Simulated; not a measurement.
# AlRh: what a guessed cell relaxes into

The task: take a trial cell of AlRh to zero force and stress.

Computed with an electronic-structure code (DFT PBE, scalar-relativistic, plane waves, PAW, unless a step's input says otherwise).

## 1. The system as given

The structure is hexagonal, space group P-6m2 (No. 187). Conventional cell: a = 3.031 Å, b = 3.031 Å, c = 2.969 Å, α = 90.00°, β = 90.00°, γ = 120.00°. Al (site symmetry -6m2) is surrounded by 6 Rh at 2.29 Å. Rh (site symmetry -6m2) is surrounded by 6 Al at 2.29 Å.

As a file:

```
Al Rh
1.0
     3.03147    0.00000    0.00000
    -1.51574    2.62533    0.00000
     0.00000    0.00000    2.96853
Al Rh
1 1
Direct
  0.00000 0.00000 0.00000
  0.33333 0.66667 0.50000
```

Recipe of the guess: species swapped into a database cell of WN (P-6m2, No. 187), with Rh on the W sites and Al on the N sites. Its size is a rough estimate.

## 2. Probe: one point on a coarse mesh

File input.yaml:

```yaml
crystal:
  lattice:
    - [3.0314711, 0.0, 0.0]
    - [-1.51573555, 2.62533099, 0.0]
    - [0.0, 0.0, 2.96853388]
  atoms:
    - { symbol: Al, position: [0.0, 0.0, 0.0] }
    - { symbol: Rh, position: [0.33333333, 0.66666667, 0.5] }
basis:
  ecutwfc: 420
kpoints:
  mp_grid: { grid: [6, 6, 6] }
hamiltonian:
  xc: pbe
scf:
  occupations: { method: gaussian, width: 0.1 }
  lower_state_search: "off"
output:
  forces: true
  stress: true
  eigenvalues: true
```

Launch:

```
> dft run input.yaml --threads 1 --pin off --max-ram 2560MiB --backend cpu --events-out ev --progress --plain --runs-dir out
```

The session goes on with these runs: coarse relaxation; spin check on a coarse mesh; relaxation on the finer mesh.

What does the calculation give? Wanted: conventional cell; volume; energy over the elements; gap on the mesh.

**Answer**, as computed:

| quantity | value |
| --- | --- |
| symmetry at the end (tolerance 0.05 Å) | space group P-6m2 (No. 187) |
| conventional cell | a = 2.941 Å, b = 2.941 Å, c = 3.822 Å, α = 90.00°, β = 90.00°, γ = 120.00° |
| volume | 14.32 Å³/atom |
| energy over the elements | -0.79 eV/atom |
| gap on the mesh | none (metal) |

What this shows: The space group P-6m2 (No. 187) is kept, and the volume per atom grows by 21.2 % from the first guess. A negative formation energy is needed for stability but isn't enough; other structures and compounds were not set against it here. No finished test with a distortion of lower symmetry is shown, so the end may be a saddle point. Other magnetic orders were not searched.

Wall times with 2 atoms in the input, where recorded: PBE single point (2 runs), 1.1 to 3.5 s each; PBE cell relaxation (2 runs), 22 s to 1.7 min each. They ran on one thread of Intel Xeon Platinum 8259CL (Skylake/Cascade Lake). Each time covers all that its run computed. The hosts were shared, so the times are rough. The program was a development build.
